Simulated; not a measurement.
An input:

```yaml
crystal:
  lattice:
    - [0.0, 2.6957717556, 2.6957717556]
    - [2.6957717556, 0.0, 2.6957717556]
    - [2.6957717556, 2.6957717556, 0.0]
  atoms:
    - { symbol: Ru, position: [0.125, 0.125, 0.125] }
    - { symbol: Ru, position: [0.875, 0.875, 0.875] }
hamiltonian:
  xc: pbesol
  pseudopotentials:
    kind: paw
    paw:
      Ru: "pseudopotentials/Ru.paw"
basis:
  ecutwfc: 420
  fft_grid_basis: typed
kpoints:
  mp_grid: { grid: [17, 17, 17], shift: [0, 0, 0] }
magnetization:
  spin_polarized: false
scf:
  occupations: { method: fermi_dirac, width: 0.1 }
output:
  write_density: true
  write_potential: true
  elf: true
  volumetric_format: npy
```

and its output:

```
Warning: the record states the generating functional pbe (its physics header spells it `PBE`), which answers neither for hamiltonian.xc's functional nor for the pbesol family's — results may be inconsistent (PPs are generated against a specific XC)
Engine: dft, aarch64-unknown-linux-gnu
Pseudopotentials: kind: paw
Pseudopotential: Ru, paw, valence charge 16, recommended cutoff 420 eV (normal) 
Functional definition: PBEsol
  exchange = pbesol_x
  correlation = pbesol_c
Crystal: 2 atoms, lattice volume = 39.181 Å³
Basis set: ecut = 420 eV, 749 PW (Γ)
Bands: 20, of which v1, the nominal top of the filled ones, is band 16 counted from 1 (15 counted from 0)
Symmetry: 48 space group operations
Space group: Fd-3m (ITA 227), of the structure as read, at distance tolerance 3.4e-5 Å
k-points: 165 of 4913
Non-local potential: Ru, projectors of the file, l = 0: 3, l = 1: 2, l = 2: 2, l = 3: 1
PAW form: soft (Blöchl's): semilocal exchange-correlation on the pseudo side does not see the compensation charge
PAW frozen core: Ru, regenerated for the run's functional, and the local potential with it (the file was generated under x = pbe(κ = 0.804, μ = 0.2195149727645171), c = pbe(β = 0.06672455060314922))
PAW one-centre angular grid: Ru, 590 points (default); XC on 64 Gauss nodes
Initial density: superposition of atomic densities (neutral atoms: chi_scale 0, normalization atom), corrected by the library's trained network
Initial wavefunctions: pseudopotential atomic-orbital guess
Functional: x = pbesol(κ = 0.804, μ = 0.12345679012345678), c = pbesol(β = 0.046)
SCF iter   1: F=—  HF=-11630.294338 eV  |F-HF|=—  |Δ(HF+E_count)|=         —  Δρ=4.67e-3  dr2=2.19e-3  ethr=1.77e-3  ⟨swp⟩=5.2  Hψ=14293  notcnv=0
SCF iter   2: F=—  HF=-11630.295475 eV  |F-HF|=—  |Δ(HF+E_count)|=   1.14e-3  Δρ=2.62e-3  dr2=7.61e-4  ethr=6.84e-6  ⟨swp⟩=2.2  Hψ=6149  notcnv=0
SCF iter   3: F=—  HF=-11630.295913 eV  |F-HF|=—  |Δ(HF+E_count)|=   4.38e-4  Δρ=3.20e-4  dr2=3.01e-5  ethr=2.38e-6  ⟨swp⟩=2.4  Hψ=5560  notcnv=0
SCF iter   4: F=—  HF=-11630.295925 eV  |F-HF|=—  |Δ(HF+E_count)|=   1.19e-5  Δρ=9.03e-5  dr2=3.72e-6  ethr=9.39e-8  ⟨swp⟩=2.0  Hψ=4507  notcnv=0
SCF iter   5: F=—  HF=-11630.295926 eV  |F-HF|=—  |Δ(HF+E_count)|=   1.20e-6  Δρ=2.99e-5  dr2=3.06e-7  ethr=1.16e-8  ⟨swp⟩=2.4  Hψ=4477  notcnv=0
SCF iter   6: F=-11630.295926 eV  HF=-11630.295926 eV  |F-HF|=7.68e-10  |Δ(HF+E_count)|=   2.03e-8  Δρ=5.72e-6  dr2=1.02e-8  ethr=3.13e-10  ⟨swp⟩=2.1  Hψ=6706  notcnv=0
SCF 1 converged in 6 iterations: F = -11630.295926 eV  dr2 = 1.02e-8
SCF converged after 6 iterations
Free energy (F): -11630.295926 eV
Harris-Foulkes:  -11630.295926 eV  (|F-HF|=7.68e-10)
Internal energy: -11630.236478 eV  (E = F + TS)
E sigma→0 (E₀):  -11630.266202 eV
Entropy (-TS):   -0.059448 eV (-29.724 meV/atom)
Fermi energy:    14.703845 eV
--- Per-component energies (eV) ---
  E_band       = -377.112238
  E_kinetic    = 1030.344873
  E_local      = -3810.580449  (includes V_loc(G=0)·N_el)
  E_nonlocal   = 694.312699
  E_hartree    = 1315.562195
  E_xc         = -376.116760
  E_vxc        = -473.578007  (∫ρ·V_xc dr)
  E_paw        = -6801.200522  (= ΣΔE_a)
  E_vpaw       = -448.736103  (= ΣTr[D̂ρ^β])
  E_aug_tail   = -0.000437  (compensation charges beyond the density's cutoff)
  E_ewald      = -3683.064669
  E_core_change = 0.506592  (= ΣΔE_core)
  E_smearing   = -0.059448  (= −TS)
  E_closure    = 0.000000  (closes the sum)
  Σ components = -11630.295926   (vs F -11630.295926, Δ=0.00e0)
--- Band table (eV; the first three rows and the last of 165) ---
  k-point 0: bands = ["-58.1997", "-57.6289", "-28.4640", "-28.4640", "-28.4640", "-27.4984", "-27.4984", "-27.4984", "8.9895", "10.7351", "10.7351", "11.3849", "11.3849", "11.3849", "14.2142", "14.2142", "14.2142", "16.6712", "16.6712", "27.2845"]
  k-point 1: bands = ["-58.1962", "-57.6327", "-28.4681", "-28.4681", "-28.4633", "-27.4992", "-27.4941", "-27.4941", "9.0554", "10.6959", "10.6959", "11.3827", "11.4477", "11.4477", "14.1572", "14.2021", "14.2021", "16.6689", "16.6689", "26.6067"]
  k-point 2: bands = ["-58.1857", "-57.6436", "-28.4794", "-28.4794", "-28.4613", "-27.5014", "-27.4822", "-27.4822", "9.2474", "10.6212", "10.6212", "11.3803", "11.5839", "11.5839", "13.9985", "14.1773", "14.1773", "16.6594", "16.6594", "25.5883"]
  k-point 164: bands = ["-57.9374", "-57.8985", "-28.6880", "-28.6735", "-28.0272", "-27.9341", "-27.2806", "-27.2675", "9.9471", "9.9831", "11.7130", "11.9158", "12.6141", "12.8907", "13.2422", "13.4431", "16.8893", "16.9179", "17.8380", "18.4561"]
```

Run time: the run behind this (2 atoms in its input) took 3.5 s of wall time on 2 threads (processor not recorded). The program was a development build.
